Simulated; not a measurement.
All numbers below come from an electronic-structure code, DFT PBE, scalar-relativistic, plane waves, PAW. Several structures of ZrSb4S3 were relaxed, and the powder pattern of one of them was computed from 10° to 70° in 2θ (λ = 1.5406 Å; lines under 1 % are left out).

Cu Kα1 powder pattern (kinematic, no thermal factors).
```json
{"2θ (°)": "10.99", "relative intensity": "8"}
{"2θ (°)": "18.03", "relative intensity": "1"}
{"2θ (°)": "19.63", "relative intensity": "12"}
{"2θ (°)": "20.26", "relative intensity": "9"}
{"2θ (°)": "22.07", "relative intensity": "7"}
{"2θ (°)": "23.10", "relative intensity": "100"}
{"2θ (°)": "23.90", "relative intensity": "12"}
{"2θ (°)": "25.14", "relative intensity": "2"}
{"2θ (°)": "30.02", "relative intensity": "78"}
{"2θ (°)": "30.14", "relative intensity": "74"}
{"2θ (°)": "32.06", "relative intensity": "6"}
{"2θ (°)": "32.76", "relative intensity": "48"}
{"2θ (°)": "33.26", "relative intensity": "3"}
{"2θ (°)": "33.38", "relative intensity": "10"}
{"2θ (°)": "33.70", "relative intensity": "30"}
{"2θ (°)": "34.72", "relative intensity": "5"}
{"2θ (°)": "36.52", "relative intensity": "44"}
{"2θ (°)": "36.91", "relative intensity": "1"}
{"2θ (°)": "38.19", "relative intensity": "4"}
{"2θ (°)": "39.36", "relative intensity": "5"}
{"2θ (°)": "39.42", "relative intensity": "3"}
{"2θ (°)": "39.86", "relative intensity": "34"}
{"2θ (°)": "41.19", "relative intensity": "40"}
{"2θ (°)": "41.53", "relative intensity": "22"}
{"2θ (°)": "43.03", "relative intensity": "11"}
{"2θ (°)": "43.43", "relative intensity": "15"}
{"2θ (°)": "43.78", "relative intensity": "6"}
{"2θ (°)": "44.55", "relative intensity": "18"}
{"2θ (°)": "45.02", "relative intensity": "12"}
{"2θ (°)": "45.50", "relative intensity": "14"}
{"2θ (°)": "45.64", "relative intensity": "19"}
{"2θ (°)": "46.25", "relative intensity": "1"}
{"2θ (°)": "47.22", "relative intensity": "2"}
{"2θ (°)": "48.93", "relative intensity": "5"}
{"2θ (°)": "49.13", "relative intensity": "19"}
{"2θ (°)": "49.84", "relative intensity": "1"}
{"2θ (°)": "50.50", "relative intensity": "2"}
{"2θ (°)": "51.11", "relative intensity": "2"}
{"2θ (°)": "51.61", "relative intensity": "4"}
{"2θ (°)": "51.95", "relative intensity": "4"}
{"2θ (°)": "53.90", "relative intensity": "5"}
{"2θ (°)": "54.01", "relative intensity": "5"}
{"2θ (°)": "54.39", "relative intensity": "14"}
{"2θ (°)": "54.44", "relative intensity": "8"}
{"2θ (°)": "54.87", "relative intensity": "2"}
{"2θ (°)": "55.07", "relative intensity": "10"}
{"2θ (°)": "55.67", "relative intensity": "1"}
{"2θ (°)": "55.87", "relative intensity": "1"}
{"2θ (°)": "56.07", "relative intensity": "1"}
{"2θ (°)": "56.32", "relative intensity": "10"}
{"2θ (°)": "60.70", "relative intensity": "6"}
{"2θ (°)": "60.81", "relative intensity": "8"}
{"2θ (°)": "61.00", "relative intensity": "8"}
{"2θ (°)": "61.31", "relative intensity": "13"}
{"2θ (°)": "61.86", "relative intensity": "2"}
{"2θ (°)": "61.99", "relative intensity": "2"}
{"2θ (°)": "62.40", "relative intensity": "11"}
{"2θ (°)": "62.66", "relative intensity": "9"}
{"2θ (°)": "63.60", "relative intensity": "3"}
{"2θ (°)": "63.72", "relative intensity": "5"}
{"2θ (°)": "64.86", "relative intensity": "6"}
{"2θ (°)": "65.22", "relative intensity": "6"}
{"2θ (°)": "65.33", "relative intensity": "5"}
{"2θ (°)": "66.18", "relative intensity": "4"}
{"2θ (°)": "66.91", "relative intensity": "1"}
{"2θ (°)": "67.80", "relative intensity": "3"}
{"2θ (°)": "67.98", "relative intensity": "3"}
{"2θ (°)": "68.29", "relative intensity": "7"}
{"2θ (°)": "68.65", "relative intensity": "7"}
{"2θ (°)": "68.66", "relative intensity": "11"}
{"2θ (°)": "68.83", "relative intensity": "5"}
{"2θ (°)": "69.69", "relative intensity": "5"}
{"2θ (°)": "69.83", "relative intensity": "6"}
```

Question: Which structure gives it?
A.

```
Zr Sb S
1.0
     1.87349    1.08166   18.03013
    -1.87349    1.08166   18.03013
     0.00000   -2.16332   18.03013
Zr Sb S
1 4 3
Cartesian
  0.0000 0.0000 27.0452
  0.0000 0.0000 4.0266
  0.0000 0.0000 50.0638
  0.0000 0.0000 16.0553
  0.0000 0.0000 38.0351
  0.0000 0.0000 10.4473
  0.0000 0.0000 43.6431
  0.0000 0.0000 0.0000
```

B.

```
Zr Sb S
1.0
     2.98843   -8.04739    0.00000
     2.98843    8.04739    0.00000
    -2.55338    0.00000    4.37968
Zr Sb S
1 4 3
Direct
  0.00000 0.00000 0.00000
  0.40118 0.59883 0.00000
  0.59883 0.40118 0.00000
  0.00000 0.50000 0.50000
  0.50000 0.00000 0.50000
  0.15579 0.84421 0.00000
  0.84421 0.15579 0.00000
  0.00000 0.00000 0.50000
```

C.

```
Zr Sb S
1.0
     4.17912    0.00000    0.00000
     0.00000    3.90942    0.00000
    -1.66180    0.00000   13.06025
Zr Sb S
1 4 3
Direct
  0.77142 0.00000 0.39526
  0.25060 0.50000 0.34268
  0.66269 0.50000 0.87748
  0.33401 0.00000 0.55767
  0.54734 0.00000 0.16162
  0.85956 0.50000 0.08785
  0.28535 0.50000 0.68185
  0.28903 0.00000 0.89559
```

Answer: B. Its strongest line, at 2θ = 23.10°, has d = λ/(2 sin θ) = 3.847 Å and is the (0 2 1) reflection of the conventional C2/m cell with a = 5.977 Å, b = 16.095 Å, c = 5.070 Å, β = 120.2°. The others have their strongest lines at 28.7° (A); 31.6° (C).

The cells needn't be stable.
